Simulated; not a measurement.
The cell is SnSe₂ built on the rutile prototype; cell and atoms were relaxed with r2SCAN. The symmetry is P4_2/mnm (No. 136, tetragonal); a = 6.502 Å, c = 3.954 Å in the conventional setting, 27.87 Å³ an atom. Sn is surrounded by 6 Se at 2.66–2.83 Å; Se is surrounded by 3 Sn at 2.66–2.83 Å.

```cif
data_structure
_symmetry_space_group_name_H-M 'P 1'
_symmetry_Int_Tables_number 1
_cell_length_a 6.5024
_cell_length_b 6.5024
_cell_length_c 3.9542
_cell_angle_alpha 90.000
_cell_angle_beta 90.000
_cell_angle_gamma 90.000
_cell_volume 167.19
loop_
_atom_site_label
_atom_site_type_symbol
_atom_site_fract_x
_atom_site_fract_y
_atom_site_fract_z
_atom_site_occupancy
Sn1 Sn 0.00000 0.00000 0.00000 1
Sn2 Sn 0.50000 0.50000 0.50000 1
Se1 Se 0.30730 0.30730 0.00000 1
Se2 Se 0.19270 0.80730 0.50000 1
Se3 Se 0.80730 0.19270 0.50000 1
Se4 Se 0.69270 0.69270 0.00000 1
```

3 runs of the program on this cell differ in the functional (and in the settings that go with it). Levels are in eV from each run's valence top; v1 is the last filled band, c1 the first empty one.

Run A, mean stress -1.9 GPa (compression positive):

| point | v4 | v3 | v2 | v1 | c1 | c2 |
| --- | --- | --- | --- | --- | --- | --- |
| Γ | -1.08 | -1.08 | -0.48 | -0.48 | 0.24 | 1.13 |
| X | -0.96 | -0.96 | -0.72 | -0.72 | 0.41 | 0.41 |
| M | -1.15 | -1.15 | -1.14 | -1.14 | 0.41 | 0.41 |
| Z | -1.46 | -1.46 | -1.38 | -1.38 | 0.60 | 0.60 |

Run B, mean stress -0.5 GPa (compression positive):

| point | v4 | v3 | v2 | v1 | c1 | c2 |
| --- | --- | --- | --- | --- | --- | --- |
| Γ | -1.04 | -1.02 | -0.54 | -0.54 | 0.24 | 2.04 |
| X | -0.91 | -0.91 | -0.70 | -0.70 | 1.04 | 1.04 |
| M | -1.33 | -1.33 | -1.11 | -1.11 | 1.20 | 1.20 |
| Z | -1.64 | -1.64 | -1.59 | -1.59 | 1.46 | 1.46 |

Run C, mean stress 0.0 GPa (compression positive):

| point | v4 | v3 | v2 | v1 | c1 | c2 |
| --- | --- | --- | --- | --- | --- | --- |
| Γ | -1.13 | -1.13 | -0.52 | -0.52 | 0.21 | 1.57 |
| X | -1.01 | -1.01 | -0.70 | -0.70 | 0.69 | 0.69 |
| M | -1.19 | -1.19 | -1.19 | -1.19 | 0.77 | 0.77 |
| Z | -1.49 | -1.49 | -1.42 | -1.42 | 0.96 | 0.96 |

Problem. Match the runs to LDA, r2SCAN, HSE06.

Solution. A is LDA, B is HSE06, C is r2SCAN. In order of the gap: LDA none (overlap 0.17), r2SCAN none (overlap 0.04), HSE06 0.18 eV. The stress vanishes for r2SCAN, which relaxed the cell.

(Calculated; spin-unpolarised; the phase may be known or hypothetical.)

No spin-orbit coupling is included; it can move band edges with weight on the heavy atoms by tenths of an eV.

The program warns that its thresholds are loose for a hybrid's stress.

Where bands overlap, v1 and c1 are numbered by the electron count and aren't everywhere filled or empty.

Where bands overlap the cell is a metal at that level, and these k meshes limit energies, forces and stress. Overlaps of a few tenths of an eV in semilocal functionals can be an artefact that a hybrid or GW lifts.

The meshes of the hybrids are coarse, so their gaps aren't converged to the digits shown.

Cost: 5 of the runs behind this (inputs of 6 atoms) needed 7.3 to 62 s of wall time each (median 15 s), on 2 threads (processor not recorded). Of these: LDA single point, 7.3 s; r2SCAN single point, 15 s; r2SCAN relaxation, 62 s. Launch command: `dft run input.yaml --threads 2 --pin off --max-ram 29491MiB --backend cpu --events-out ev --progress --plain --runs-dir out`. The times give a sense of scale, and aren't a controlled comparison. The program was a development build.
